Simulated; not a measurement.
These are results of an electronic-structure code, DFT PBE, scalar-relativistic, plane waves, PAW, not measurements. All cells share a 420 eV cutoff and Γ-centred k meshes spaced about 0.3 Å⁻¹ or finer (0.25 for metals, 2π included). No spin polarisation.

Temperature and zero-point effects are left out.

Two forms of Sn4Se3 were relaxed alike.

A.

```cif
data_structure
_symmetry_space_group_name_H-M 'Pm-3m'
_symmetry_Int_Tables_number 221
_cell_length_a 5.9834
_cell_length_b 5.9834
_cell_length_c 5.9834
_cell_angle_alpha 90.000
_cell_angle_beta 90.000
_cell_angle_gamma 90.000
_cell_volume 214.22
loop_
_atom_site_label
_atom_site_type_symbol
_atom_site_symmetry_multiplicity
_atom_site_Wyckoff_symbol
_atom_site_fract_x
_atom_site_fract_y
_atom_site_fract_z
_atom_site_occupancy
Sn1 Sn 1 a 0.00000 0.00000 0.00000 1
Sn2 Sn 3 c 0.50000 0.00000 0.50000 1
Se1 Se 3 d 0.50000 0.00000 0.00000 1
```

B.

```cif
data_structure
_symmetry_space_group_name_H-M 'P-43m'
_symmetry_Int_Tables_number 215
_cell_length_a 6.0240
_cell_length_b 6.0240
_cell_length_c 6.0240
_cell_angle_alpha 90.000
_cell_angle_beta 90.000
_cell_angle_gamma 90.000
_cell_volume 218.60
loop_
_atom_site_label
_atom_site_type_symbol
_atom_site_symmetry_multiplicity
_atom_site_Wyckoff_symbol
_atom_site_fract_x
_atom_site_fract_y
_atom_site_fract_z
_atom_site_occupancy
Sn1 Sn 4 e 0.69674 0.69674 0.69674 1
Se1 Se 3 d 0.00000 0.00000 0.50000 1
```

Question: Which would you expect to be lower, and how large is the difference?

Answer: B is lower, by 8 meV/atom. A has space group Pm-3m (No. 221), 30.6 Å³/atom and no gap on its mesh; B has space group P-43m (No. 215), 31.2 Å³/atom and no gap. Counting Se atoms around Sn (those within 1.25 times the shortest such distance or 1.15 times the sum of covalent radii; a slash parts the counts of unlike sites), A has Sn 4/6 and B has Sn 3. In A, Sn on a site of symmetry m-3m is surrounded by 6 Se at 2.99 Å; Sn on a site of symmetry 4/mmm has 4 Se at 2.99 Å; around Se lie 6 Sn at 2.99 Å. In B, Sn has 3 Se at 2.84 Å and 3 Sn at 3.35 Å; Se has 4 Sn at 2.84 Å. Both come from trial cells of a structure search, whose lowest cell (P4/nmm, 28.5 Å³/atom) lies 107 meV/atom below the lower of the two.

For metals, differences of a few meV/atom aren't resolved. Cells relaxed within their symmetry can be saddle points. Some structure types and database cells were kept out of the candidates from the start, so a known form may be missing.

The two forms are nearly degenerate, and the small preference for B is too slight to establish an order. Both can be read as parent structures missing one Se in four: rock salt for A, zinc blende for B. In B the Sn atoms have moved towards the empty Se site, which stretches their three remaining Sn–Se bonds to 2.84 Å, still shorter than the 2.99 Å in A, and draws them into a loose Sn₄ tetrahedron, whose 3.35 Å edges are too long for full Sn–Sn bonds. The gain from bonds shorter than those in A probably offsets the loss of the higher coordination there.

With Se as selenide, tin is left more electron-rich than Sn(II). The surplus electrons must enter states largely of Sn 5p character, which fits the absence of a gap in both forms. The much lower and denser P4/nmm cell suggests that neither vacancy framework accommodates the excess tin well. Without a comparison against SnSe plus elemental tin, even that cell can't be called stable against decomposition.

Timing: 3 of the runs behind this (PBE cell relaxation; inputs of 7 to 14 atoms) took 2.4 to 24 min of wall time each, on one thread of Intel Xeon at 2.5 GHz (Skylake/Cascade Lake). Launch command: `dft run input.yaml --threads 1 --pin off --max-ram 2560MiB --backend cpu --events-out ev --progress --plain --runs-dir out`. The hosts were shared, and the program was a development build.
